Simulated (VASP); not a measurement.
Input of a VASP 6.6.1 run:

The input POSCAR:

```
BeH2O2
1.0
    4.5356000000      0.0000000000      0.0000000000
    0.0000000000      4.6317000000      0.0000000000
    0.0000000000      0.0000000000      7.0379000000
Be H O
4 8 8
Direct
    0.0426908791      0.6922762035      0.6260397378
    0.4573091209      0.3077237965      0.1260397378
    0.5426908791      0.8077237965      0.3739602622
    0.9573091209      0.1922762035      0.8739602622
    0.2762491387      0.0894421828      0.5787313005
    0.2237508613      0.9105578172      0.0787313005
    0.7762491387      0.4105578172      0.4212686995
    0.7237508613      0.5894421828      0.9212686995
    0.3526449818      0.4107565471      0.7847727946
    0.1473550182      0.5892434529      0.2847727946
    0.8526449818      0.0892434529      0.2152272054
    0.6473550182      0.9107565471      0.7152272054
    0.1713158506      0.1145781718      0.0565992532
    0.3286841494      0.8854218282      0.5565992532
    0.6713158506      0.3854218282      0.9434007468
    0.8286841494      0.6145781718      0.4434007468
    0.1557014308      0.3938287796      0.7257349637
    0.3442985692      0.6061712204      0.2257349637
    0.6557014308      0.1061712204      0.2742650363
    0.8442985692      0.8938287796      0.7742650363
```

Contents of INCAR.step1:

```
SYSTEM = BeH2O2
PREC = Accurate ; ENCUT = 520
ISMEAR = -1 ; SIGMA = 0.02
LREAL = Auto ; LASPH = .True.
NELM = 100 ; NBANDS = 48
GGA = PE ; ALGO = Normal
EDIFF = 1E-4 ; LWAVE = .True.
LCHARG = .False.
```

Contents of INCAR.step2:

```
SYSTEM = BeH2O2
PREC = Accurate ; ENCUT = 520
EDIFF = 1E-8 ; ISMEAR = -1
SIGMA = 0.02 ; LREAL = Auto
LASPH = .True. ; NELM = 100
ALGO = Normal ; ISIF = 2
LWAVE = .False. ; LCHARG = .False.
METAGGA = R2SCAN ; LMIXTAU = .True.
LEFG = .True. ; NBANDS = 48
ISTART = 1
```

KPOINTS

```
Automatic mesh
0
Gamma
  5 5 3
  0 0 0
```

Potentials or basis: VASP PAW PBE potentials, release 64 (Be, H, O).

Launch:

```sh
$ cat potpaw_PBE.64/Be/POTCAR potpaw_PBE.64/H/POTCAR potpaw_PBE.64/O/POTCAR > POTCAR
$ cp INCAR.step1 INCAR
$ mpirun -np 1 vasp_std > vasp.out
$ cp INCAR.step2 INCAR
$ mpirun -np 1 vasp_std > vasp.out
```

(1) Estimate the largest force.

(2) Predict the pressure.

Answers

(1) 0.288 eV/Å.

(2) -3.1 GPa.

Caveat: the PAW data sets were made with another functional, which shifts forces and pressure a little.

Timing: the VASP run behind this (20 atoms in its input) took 7.5 min of wall time on one MPI rank of AMD EPYC 9R14 (Zen 4). The host was shared with other jobs, which can slow a run.
